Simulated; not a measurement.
Computed with DFT PBE, scalar-relativistic, plane waves, PAW. Each cell gets a short relaxation within its symmetry: 420 eV, a coarse mesh through Γ, smearing of 0.15 eV, at most 16 steps to 0.08 eV/Å and 0.8 GPa. No spin polarisation. Energies are free energies per atom, good to about 0.1 eV/atom between metallic cells, end volumes are rough, and groups of ends are read at 0.1 Å.

These relaxed cells of Be3Te2O both derive from the zinc-blende structure, more or less distorted, and differ in how Te and O are arranged on its sites.

Cell 1.

```
Be Te O
1.0
    -1.87350    5.49453    2.42494
     1.87350   -5.49453    2.42494
     1.87350    5.49453   -2.42494
Be Te O
3 2 1
Direct
  0.93515 0.81214 0.12301
  0.68914 0.81214 0.87699
  0.15846 0.65846 0.50000
  0.66503 0.00370 0.66133
  0.34237 0.00370 0.33867
  0.98986 0.98986 0.00000
```

Cell 2.

```
Be Te O
1.0
     3.73802    0.00000    0.00000
    -1.86901    3.23722    0.00000
     0.00000    0.00000    8.74096
Be Te O
3 2 1
Direct
  0.33333 0.66667 0.57900
  0.00000 0.00000 0.18086
  0.66667 0.33333 0.95855
  0.66667 0.33333 0.68379
  0.33333 0.66667 0.30266
  0.00000 0.00000 0.00213
```

**Question.** Which of the two orders is favoured, and by what margin per atom?

**Answer.** Cell 1 (Imm2) is lower; cell 2 (P3m1) lies about 0.23 eV/atom higher. Cell 1, 16.6 Å³/atom: Be on a site of symmetry m has 1 O at 1.60 Å and 3 Te at 2.43–2.55 Å; Be on a site of symmetry mm2 is surrounded by 2 O at 2.04 Å and 2 Te at 2.44 Å; Te has 4 Be at 2.43–2.55 Å; O has 2 Be at 1.60 Å and 2 Be at 2.04 Å. Cell 2, 17.6 Å³/atom: around Be on its first site lie 4 Te at 2.34–2.42 Å; Be on its second site has 1 O at 1.56 Å and 3 Te at 2.41 Å; Te on its first site is surrounded by 4 Be at 2.34–2.40 Å; around O lie 1 Be at 1.56 Å and 3 Be at 2.19 Å; 2 more sites not described.

These runs have no spin–orbit coupling, which can matter for Te. Cells relaxed within their symmetry can be saddle points. Other orderings may lie lower.

Cost: of two of the runs behind this (PBE cell relaxation; inputs of 6 atoms), the shorter took 42 s of wall time and the longer 93 s, on one thread of Intel Xeon at 2.5 GHz (Skylake/Cascade Lake). Launch command: `dft run input.yaml --threads 1 --pin off --max-ram 2560MiB --backend cpu --events-out ev --progress --plain --runs-dir out`. The hosts were shared, so the times are rough. The program was a development build.
